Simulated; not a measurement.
**Structure optimisation: platinum, omega (AlB2-type)**

All numbers below come from DFT, LDA (PW92), plane waves (420 eV) with PAW, scalar-relativistic. The PAW files were generated under PBE, with cores re-solved for the functional.

k-point mesh 8×8×12, Fermi-Dirac smearing 0.1 eV, no spin polarisation. Cell and atoms relax.

Starting structure:

```yaml
crystal:
  lattice:
    - [4.4020276304, 0.0, 0.0]
    - [-2.2010138152, 3.8122677561, 0.0]
    - [0.0, 0.0, 2.6984429374]
  atoms:
    - { symbol: Pt, position: [0.0, 0.0, 0.0] }
    - { symbol: Pt, position: [0.3333333333, 0.6666666667, 0.5] }
    - { symbol: Pt, position: [0.6666666667, 0.3333333333, 0.5] }
hamiltonian:
  xc: lda
  pseudopotentials:
    kind: paw
    paw:
      Pt: "pseudopotentials/Pt.paw"
basis:
  ecutwfc: 420
  fft_grid_basis: typed
kpoints:
  mp_grid: { grid: [8, 8, 12], shift: [0, 0, 0] }
magnetization:
  spin_polarized: false
scf:
  occupations: { method: fermi_dirac, width: 0.1 }
relax:
  max_steps: 60
  f_tol: 0.01
  cell: {}
```

**Question.** What cell does the relaxation end in?

**Answer.** P6/mmm with a = 4.446 Å, c = 2.649 Å (c/a = 0.596); 15.11 Å³ per atom against 15.09 at the start (0.1 %).

**Question.** How much energy does the relaxation gain?

**Answer.** 9.9 meV per atom.

Path of the relaxation (the plane waves are chosen anew near the end, which can shift the energy a little):

```csv
step,E − E(final) (meV/atom),V (Å³/atom),P (GPa),max force (eV/Å)
0,9.91,15.095,0.73,0.000
1,4.79,15.122,0.02,0.000
2,0.13,15.150,-0.69,0.000
3,0.02,15.095,0.36,0.000
4,0.00,15.114,0.00,0.000
5,0.00,15.114,0.00,0.000
```

Cost: the run behind this (3 atoms in its input) took 5.4 s of wall time on 2 threads (processor not recorded). The program was a development build.
